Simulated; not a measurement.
# One structure, 6 elements: KOs3, CoOs3, NiOs3, ZnOs3, GeOs3, Os3Se

Plane-wave DFT with scalar-relativistic PAW potentials, cutoff 420 eV, Γ-centred meshes chosen by cell and gap, Gaussian smearing with energies taken to zero width. Every cell was relaxed (cell and atoms) in a run of its own, within the symmetry of its start. Functional: PBE.

All members share space group Fm-3m and the same sites; only the element on one set of sites changes (K, Co, Ni, Zn, Ge, Se). Members needn't be the stable form of their composition. Energies over the elements, where given, are against the elements' standard states in the same functional (H₂, N₂, O₂ and halogens uncorrected, Hg as a solid). The first member:

Space group Fm-3m (No. 225). a = 6.378 Å, b = 6.378 Å, c = 6.378 Å, α = 90.00°, β = 90.00°, γ = 90.00°
| atom | site | symmetry | x | y | z |
| --- | --- | --- | --- | --- | --- |
| K | 4a | m-3m | 0.0000 | 0.0000 | 0.0000 |
| Os | 4b | m-3m | 0.5000 | 0.0000 | 0.0000 |
| Os | 8c | -43m | 0.2500 | 0.2500 | 0.7500 |

```tsv
compound	V (Å³/atom)	a (Å)	energy over elements (eV/atom)	largest moment (μB)
KOs3	16.22	6.378	1.740	no spin
NiOs3	13.84	6.050	0.580	0.37
ZnOs3	14.33	6.121	0.514	no spin
GeOs3	14.71	6.175	0.640	no spin
Os3Se	15.14	6.234	1.053	0.00
```

Q: Predict the member with Co.

A: V (Å³/atom) 13.90, a (Å) 6.059, energy over elements (eV/atom) 0.631, largest moment (μB) 1.64. Interpolating linearly in position along the row between K and Ni would give 14.10 Å³/atom (1.4 % too large), with 0.709 eV/atom over the elements. Over the whole series the volume has no steady trend along the row (least for Ni); all are metallic on the mesh; none is bound against its elements in this structure, and Zn comes closest. Moments appear for Co, Ni, and a moment swells a cell.

Spin-orbit coupling is left out, which matters for the bands of heavy elements. Magnetic cells started from one order each; another order can shift an energy by tens of meV per atom.

Cost: 13 timed runs behind this needed 1.4 s to 2.7 min of wall time each (median 18 s), on one thread of various Arm Neoverse and Intel Xeon processors (where recorded). Launch command of the longest: `dft run input.yaml --threads 1 --pin off --max-ram 2560MiB --backend cpu --events-out ev --progress --plain --runs-dir out`. Some hosts were shared with other jobs. The program was a development build.
